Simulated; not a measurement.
Input

```yaml
crystal:
  lattice:
    - [2.6854075345, 0.0, 0.0]
    - [-1.3427037672, 2.3256311444, 0.0]
    - [0.0, 0.0, 4.401818115]
  atoms:
    - { symbol: Cu, position: [0.3333333333, 0.6666666667, 0.25] }
    - { symbol: Cu, position: [0.6666666667, 0.3333333333, 0.75] }
hamiltonian:
  xc: blyp
  pseudopotentials:
    kind: paw
    paw:
      Cu: "pseudopotentials/Cu.paw"
basis:
  ecutwfc: 420
  fft_grid_basis: typed
kpoints:
  mp_grid: { grid: [15, 15, 8], shift: [0, 0, 0] }
magnetization:
  spin_polarized: false
scf:
  occupations: { method: fermi_dirac, width: 0.1 }
  lower_state_search: "off"
output:
  stress: true
```

Terminal output

```
Engine: dft, x86_64-unknown-linux-gnu
Pseudopotentials: kind: paw
Pseudopotential: Cu, paw, valence charge 19, recommended cutoff 420 eV (normal) 
Functional definition: BLYP
  parameter beta = 0.0042
  parameter a = 0.04918
  parameter b = 0.132
  parameter c = 0.2533
  parameter d = 0.349
  exchange = b88_x(beta = beta)
  correlation = lyp_c(a = a, b = b, c = c, d = d)
Crystal: 2 atoms, lattice volume = 27.491 Å³
Basis set: ecut = 420 eV, 549 PW (Γ), exchange–correlation on 36×36×60 points (8 copies of the dense FFT grid, shifted against one another)
Bands: 23, of which v1, the nominal top of the filled ones, is band 19 counted from 1 (18 counted from 0)
Symmetry: 24 space group operations
Space group: P63/mmc (ITA 194), of the structure as read, at distance tolerance 3.0e-5 Å
k-points: 135 of 1800
Non-local potential: Cu, projectors of the file, l = 0: 3, l = 1: 2, l = 2: 3, l = 3: 1
PAW form: soft (Blöchl's): semilocal exchange-correlation on the pseudo side does not see the compensation charge
PAW frozen core: Cu, regenerated for the run's functional, and the local potential with it (the file was generated under x = pbe(κ = 0.804, μ = 0.2195149727645171), c = pbe(β = 0.06672455060314922))
PAW one-centre angular grid: Cu, 590 points (default); XC on 64 Gauss nodes
Initial density: superposition of atomic densities (neutral atoms: chi_scale 0, normalization atom), corrected by the library's trained network
Initial wavefunctions: pseudopotential atomic-orbital guess
Functional: x = b88, c = lyp
SCF iter   1: F=—  HF=-13268.317213 eV  |F-HF|=—  |Δ(HF+E_count)|=         —  Δρ=1.58e-2  dr2=5.25e-2  ethr=1.77e-3  ⟨swp⟩=4.8  Hψ=11465  notcnv=0
SCF iter   2: F=—  HF=-13268.311171 eV  |F-HF|=—  |Δ(HF+E_count)|=   6.04e-3  Δρ=5.57e-3  dr2=8.54e-3  ethr=1.38e-4  ⟨swp⟩=1.9  Hψ=4476  notcnv=0  defer=1
SCF iter   3: F=—  HF=-13268.309943 eV  |F-HF|=—  |Δ(HF+E_count)|=   1.23e-3  Δρ=3.83e-3  dr2=3.90e-3  ethr=2.25e-5  ⟨swp⟩=1.6  Hψ=3846  notcnv=0  defer=1
SCF iter   4: F=—  HF=-13268.309614 eV  |F-HF|=—  |Δ(HF+E_count)|=   3.29e-4  Δρ=9.64e-4  dr2=1.43e-4  ethr=1.03e-5  ⟨swp⟩=2.2  Hψ=3998  notcnv=0  defer=1
SCF iter   5: F=—  HF=-13268.309797 eV  |F-HF|=—  |Δ(HF+E_count)|=   1.83e-4  Δρ=2.60e-4  dr2=1.62e-5  ethr=3.76e-7  ⟨swp⟩=2.0  Hψ=4627  notcnv=0  defer=1
SCF iter   6: F=—  HF=-13268.309825 eV  |F-HF|=—  |Δ(HF+E_count)|=   2.76e-5  Δρ=6.10e-5  dr2=9.42e-7  ethr=4.27e-8  ⟨swp⟩=2.3  Hψ=4147  notcnv=0  defer=1
SCF iter   7: F=-13268.309826 eV  HF=-13268.309826 eV  |F-HF|=2.14e-8  |Δ(HF+E_count)|=   9.38e-7  Δρ=1.66e-5  dr2=6.53e-8  ethr=2.63e-10  ⟨swp⟩=3.2  Hψ=12356  notcnv=0
SCF 1 converged in 7 iterations: F = -13268.309826 eV  dr2 = 6.53e-8
SCF converged after 7 iterations
Free energy (F): -13268.309826 eV
Harris-Foulkes:  -13268.309826 eV  (|F-HF|=2.14e-8)
Internal energy: -13268.288918 eV  (E = F + TS)
E sigma→0 (E₀):  -13268.299372 eV
Entropy (-TS):   -0.020908 eV (-10.454 meV/atom)
Fermi energy:    14.259449 eV
--- Per-component energies (eV) ---
  E_band       = -802.255492
  E_kinetic    = 598.757454
  E_local      = -8651.220329  (includes V_loc(G=0)·N_el)
  E_nonlocal   = 773.779755
  E_hartree    = 3805.797485
  E_xc         = -174.609815
  E_vxc        = -224.471901  (∫ρ·V_xc dr)
  E_paw        = -3353.257942  (= ΣΔE_a)
  E_vpaw       = -910.712349  (= ΣTr[D̂ρ^β])
  E_aug_tail   = 0.000494  (compensation charges beyond the density's cutoff)
  E_ewald      = -6267.536959
  E_core_change = 0.000939  (= ΣΔE_core)
  E_smearing   = -0.020908  (= −TS)
  E_closure    = -0.000000  (closes the sum)
  Σ components = -13268.309826   (vs F -13268.309826, Δ=0.00e0)
--- Stress (GPa, compression-positive) ---
       -7.717179       0.000000       0.000000
        0.000000      -7.717179       0.000000
        0.000000       0.000000      -6.608246
  P = ⅓ Tr σ = -7.3475 GPa (-73.475 kbar)
```

Cost: the BLYP equation of state behind this (2 atoms in its input) took 1.3 s (wall time) on 2 threads of Intel Xeon Platinum 8559C (Emerald Rapids). The host was shared, so the time is rough. The program was a development build.
